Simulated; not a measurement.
Input

```yaml
crystal:
  lattice:
    - [3.2720785542, 0.0, 0.0]
    - [0.0, 3.2720785542, 0.0]
    - [0.0, 0.0, 3.2720785542]
  atoms:
    - { symbol: "Y", position: [0.0, 0.0, 0.0] }
hamiltonian:
  xc: pbe
  pseudopotentials:
    kind: paw
    paw:
      "Y": "pseudopotentials/Y.paw"
basis:
  ecutwfc: 420
  fft_grid_basis: typed
kpoints:
  mp_grid: { grid: [11, 11, 11], shift: [0, 0, 0] }
magnetization:
  spin_polarized: false
scf:
  occupations: { method: fermi_dirac, width: 0.1 }
  lower_state_search: "off"
output:
  stress: true
  write_density: true
  write_potential: true
  elf: true
  volumetric_format: npy
```

Output

```
Engine: dft, x86_64-unknown-linux-gnu
Pseudopotentials: kind: paw
Pseudopotential: Y, paw, valence charge 11, recommended cutoff 420 eV (normal) 
Functional definition: PBE
  parameter kappa = 0.804
  parameter beta = 0.06672455060314922
  exchange = pbe_x(kappa = kappa, mu = beta*pi^2/3)
  correlation = pbe_c(beta = beta)
Crystal: 1 atoms, lattice volume = 35.033 Å³
Basis set: ecut = 420 eV, 691 PW (Γ)
Bands: 10, of which v1, the nominal top of the filled ones, is band 6 counted from 1 (5 counted from 0)
Symmetry: 48 space group operations
Space group: Pm-3m (ITA 221), of the structure as read, at distance tolerance 3.3e-5 Å
k-points: 56 of 1331
Non-local potential: Y, projectors of the file, l = 0: 3, l = 1: 2, l = 2: 2, l = 3: 1
PAW form: soft (Blöchl's): semilocal exchange-correlation on the pseudo side does not see the compensation charge
PAW one-centre angular grid: Y, 590 points (default); XC on 64 Gauss nodes
Initial density: superposition of atomic densities (neutral atoms: chi_scale 0, normalization atom), corrected by the library's trained network
Initial wavefunctions: pseudopotential atomic-orbital guess
Functional: x = pbe(κ = 0.804, μ = 0.2195149727645171), c = pbe(β = 0.06672455060314922)
SCF iter   1: F=—  HF=-3847.916008 eV  |F-HF|=—  |Δ(HF+E_count)|=         —  Δρ=4.88e-3  dr2=1.05e-2  ethr=1.77e-3  ⟨swp⟩=5.1  Hψ=3205  notcnv=0
SCF iter   2: F=—  HF=-3847.914860 eV  |F-HF|=—  |Δ(HF+E_count)|=   1.15e-3  Δρ=3.10e-3  dr2=4.72e-3  ethr=9.56e-5  ⟨swp⟩=1.0  Hψ=1008  notcnv=0
SCF iter   3: F=—  HF=-3847.913999 eV  |F-HF|=—  |Δ(HF+E_count)|=   8.61e-4  Δρ=4.44e-4  dr2=4.15e-5  ethr=4.29e-5  ⟨swp⟩=2.0  Hψ=663  notcnv=0
SCF iter   4: F=—  HF=-3847.914001 eV  |F-HF|=—  |Δ(HF+E_count)|=   2.06e-6  Δρ=2.21e-4  dr2=2.03e-5  ethr=3.77e-7  ⟨swp⟩=2.0  Hψ=912  notcnv=0
SCF iter   5: F=—  HF=-3847.913993 eV  |F-HF|=—  |Δ(HF+E_count)|=   8.59e-6  Δρ=4.50e-5  dr2=6.42e-7  ethr=1.84e-7  ⟨swp⟩=2.9  Hψ=909  notcnv=0
SCF iter   6: F=-3847.913992 eV  HF=-3847.913992 eV  |F-HF|=7.66e-10  |Δ(HF+E_count)|=   2.79e-7  Δρ=2.43e-6  dr2=1.38e-9  ethr=9.09e-10  ⟨swp⟩=8.9  Hψ=3826  notcnv=0
SCF 1 converged in 6 iterations: F = -3847.913992 eV  dr2 = 1.38e-9
SCF converged after 6 iterations
Free energy (F): -3847.913992 eV
Harris-Foulkes:  -3847.913992 eV  (|F-HF|=7.66e-10)
Internal energy: -3847.834196 eV  (E = F + TS)
E sigma→0 (E₀):  -3847.874094 eV
Entropy (-TS):   -0.079797 eV (-79.797 meV/atom)
Fermi energy:    8.628181 eV
--- Per-component energies (eV) ---
  E_band       = -132.020339
  E_kinetic    = 304.952229
  E_local      = -663.727922  (includes V_loc(G=0)·N_el)
  E_nonlocal   = 50.616531
  E_hartree    = 213.857243
  E_xc         = -172.628493
  E_vxc        = -198.161780  (∫ρ·V_xc dr)
  E_paw        = -2825.484055  (= ΣΔE_a)
  E_vpaw       = -53.412970  (= ΣTr[D̂ρ^β])
  E_aug_tail   = 0.000003  (compensation charges beyond the density's cutoff)
  E_ewald      = -755.419733
  E_smearing   = -0.079797  (= −TS)
  E_closure    = -0.000000  (closes the sum)
  Σ components = -3847.913992   (vs F -3847.913992, Δ=0.00e0)
--- Stress (GPa, compression-positive) ---
       -0.086060      -0.000000       0.000000
        0.000000      -0.086060       0.000000
        0.000000       0.000000      -0.086060
  P = ⅓ Tr σ = -0.0861 GPa (-0.861 kbar)
--- Band table (eV; the first three rows and the last of 56) ---
  k-point 0: bands = ["-34.3574", "-14.0210", "-14.0210", "-14.0210", "4.2023", "8.0318", "8.0318", "13.7832", "13.7832", "13.7832"]
  k-point 1: bands = ["-34.3522", "-14.0786", "-14.0162", "-14.0162", "4.3606", "8.0801", "8.1677", "13.4833", "13.4833", "13.8024"]
  k-point 2: bands = ["-34.3384", "-14.2303", "-14.0031", "-14.0031", "4.8012", "8.2146", "8.5211", "12.8320", "12.8320", "13.8546"]
  k-point 55: bands = ["-34.1706", "-14.5160", "-14.5141", "-14.5141", "8.0358", "8.1599", "8.1599", "14.4432", "14.6573", "14.6573"]
```

Command:

```sh
dft run input.yaml --threads 1 --pin off --max-ram 3584MiB --backend cpu --events-out ev --progress --plain --runs-dir out
```

On 1 thread of Intel(R) Xeon(R) Platinum 8259CL CPU @ 2.50GHz (Skylake/Cascade Lake) (shared host) this took about 3 s of wall time and 2.5 s of CPU time.
